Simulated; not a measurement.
Theory: DFT PBE, scalar-relativistic, plane waves, PAW. Settings: cutoff 420 eV, Γ-centred meshes spaced at most about 0.3 Å⁻¹, and about 0.25 Å⁻¹ or finer for metals (2π included), Gaussian smearing. No spin polarisation in the final relaxations.

Temperature and zero-point effects are left out.

Two forms of TaSi2 were relaxed alike.

A.

```
CELL_PARAMETERS angstrom
4.59143 0.00000 0.00000
-2.29571 3.97629 0.00000
0.00000 0.00000 5.04820
ATOMIC_POSITIONS crystal
Ta 0.33333 0.66667 0.25000
Ta 0.66667 0.33333 0.75000
Si 0.33333 0.66667 0.75000
Si 0.66667 0.33333 0.25000
Si 0.00000 0.00000 0.00000
Si 0.00000 0.00000 0.50000
```

B.

```
CELL_PARAMETERS angstrom
2.99081 0.00000 0.00000
-1.49540 2.59012 0.00000
0.00000 0.00000 6.35240
ATOMIC_POSITIONS crystal
Ta 0.66667 0.33333 0.50000
Si 0.33333 0.66667 0.18364
Si 0.33333 0.66667 0.81636
```

Task: Which would you expect to be lower, and how large is the difference?

Result: B is lower, by 148 meV/atom. A has the Ni2In type, space group P6_3/mmc (No. 194), 15.4 Å³/atom and no gap on its mesh; B has space group P-6m2 (No. 187), 16.4 Å³/atom and no gap. Counting Si atoms around Ta (those within 1.25 times the shortest such distance or 1.15 times the sum of covalent radii; a plus sign parts nearer from farther groups), A has Ta 5+6 and B has Ta 6. A holds Si–Si chains (shortest 2.52 Å); B holds Si–Si pairs (shortest 2.33 Å). The lower one is the more open, so pressure narrows the difference. In A, Ta has 5 Si at 2.52–2.65 Å and 6 Si at 2.94 Å; Si on a site of symmetry -6m2 is surrounded by 5 Ta at 2.52–2.65 Å and 6 Si at 2.94 Å; Si on a site of symmetry -3m is surrounded by 2 Si at 2.52 Å, 6 Si at 2.94 Å and 6 Ta at 2.94 Å. In B, Ta is surrounded by 6 Si at 2.65 Å and 6 Ta at 2.99 Å; around Si lie 1 Si at 2.33 Å, 3 Ta at 2.65 Å and 6 Si at 2.99 Å. Both come from invented guesses. A third cell relaxed alike, in R-3m, lies 139 meV/atom below the lower of the two. The part of the Crystallography Open Database at hand lists TaSi2 in space groups No. 180, 181; no cell shown has one of them.

Spin–orbit coupling, which can matter for Ta, is left out. A magnetic state wasn't ruled out in cells without spin, among them P-6m2. Cells relaxed within their symmetry can be saddle points; a later kick test found a lower structure for TaSi2 P-6m2.

B's advantage over A probably comes from the freedom to satisfy its Si–Si and Ta–Si bonds separately. In A, half the c axis fixes both the chain spacing and the shortest Ta–Si contact at 2.52 Å, so the chain, stretched well beyond a normal Si–Si single bond, can't tighten without squeezing Ta against Si. In B the height of Si is free: the pairs close to 2.33 Å, about the bond length in elemental silicon, while Ta keeps six Si at 2.65 Å in a trigonal prism, which suits mixing of Ta d with Si p states.

The ordering doesn't show that TaSi2 favours open, paired silicon in general. The R-3m cell already rules B out as the ground state, and the known hexagonal disilicide structure surrounds each Ta with more Si than B's prism does, without isolated Si pairs. The 148 meV/atom therefore ranks two trial arrangements, and says nothing about how far either lies above the observed phase.

Run times: 3 of the runs behind this (PBE cell relaxation; inputs of 3 to 6 atoms) took 69 s to 2.3 min of wall time each, on one thread of Arm Neoverse V2. Launch command: `dft run input.yaml --threads 1 --pin off --max-ram 2560MiB --backend cpu --events-out ev --progress --plain --runs-dir out`. The hosts were shared, so the times are rough. The program was a development build.
